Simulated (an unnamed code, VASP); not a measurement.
# Two plane-wave programs on CuO

The input INCAR:

```
PREC = Accurate
ENCUT = 520
EDIFF = 1E-7
ISMEAR = -1
SIGMA = 0.05
LREAL = False
LASPH = True
NELM = 100
ALGO = Normal
ISIF = 2
LWAVE = False
LCHARG = False
GGA = PS
NBANDS = 25
```

The input KPOINTS:

```
Automatic mesh
0
Gamma
  9 9 5
```

POSCAR

```
CuO
1.0
    3.2435862200      0.0000000000      0.0000000000
   -1.6217931051      2.8090280613      0.0000000000
    0.0000000000      0.0000000000      5.3122453321
Cu O
2 2
Direct
    0.6666666667      0.3333333333      0.0000000000
    0.3333333333      0.6666666667      0.5000000000
    0.6666666667      0.3333333333      0.6252000000
    0.3333333333      0.6666666667      0.1252000000
```

Contents of input.yaml:

```yaml
crystal:
  lattice:
    - [3.24358622, 0.0, 0.0]
    - [-1.6217931051, 2.8090280613, 0.0]
    - [0.0, 0.0, 5.3122453321]
  atoms:
    - { symbol: Cu, position: [0.6666666667, 0.3333333333, 0.0] }
    - { symbol: Cu, position: [0.3333333333, 0.6666666667, 0.5] }
    - { symbol: O, position: [0.6666666667, 0.3333333333, 0.6252] }
    - { symbol: O, position: [0.3333333333, 0.6666666667, 0.1252] }
hamiltonian:
  xc: pbesol
  pseudopotentials: { kind: paw }
kpoints:
  mp_grid: { grid: [9, 9, 5] }
scf:
  occupations: { method: fermi_dirac, width: 0.05 }
output:
  forces: true
  stress: true
  eigenvalues: true
  write_density: true
  write_potential: true
  elf: true
  volumetric_format: npy
```

Measurements of this composition are mostly on another form, of space group No. 15.

Alike in both runs: task single point; functional PBEsol; k mesh 9 × 9 × 5; occupations fermi-dirac, width 0.05 eV; no spin polarisation.

```csv
,VASP,unnamed code
version,VASP 6.6.1,unnamed code
potentials or method,"VASP PAW PBE potentials, release 64 (Cu, O)",unnamed-code PAW
plane-wave cutoff (eV),520,420
valence electrons in the cell,34,50
```

|  | VASP | unnamed code | unnamed code less VASP |
| --- | --- | --- | --- |
| gap on the k mesh at the Fermi level (eV) | none | none | - |
| pressure (GPa) | -10.9 | -11.5 | -0.51 |
| largest component of the traceless stress (GPa) | 1.11 | 1.15 | +0.037 |
| rms of the force components (eV/Å) | 0.050 | 0.051 | +0.0012 |

Atom by atom the forces differ by 0.001 eV/Å (rms over components). A gap of «none» marks a metal or a gap that the smearing closes. With one functional, cell and mesh, what is left measures potentials, basis and numerics. The two sets of potentials don't hold the same shells in valence.

Caveats: the run has no spin polarisation; semilocal functionals often make such compounds metallic where correlation or magnetic order opens a gap, which also shifts bond lengths; the PAW data sets were made with another functional, which shifts forces and pressure a little (VASP); the pressure holds a Pulay correction of +0.7 GPa for the finite cutoff (unnamed code); the PAW data sets come from PBE, with cores solved anew for the run's functional, which leaves a small shift of forces and pressure (unnamed code).

How long it took:

- unnamed code: 2.6 s of wall time on 2 threads of an Arm Neoverse V2, started by `dft run input.yaml --threads 2 --pin off --max-ram 5632MiB --backend cpu --events-out ev --progress --plain --runs-dir out`.

Each time is that of a single run on a shared host, so it is rough. A run may also have computed things that aren't shown. The unnamed code was a development build. These times show the scale of the cost.
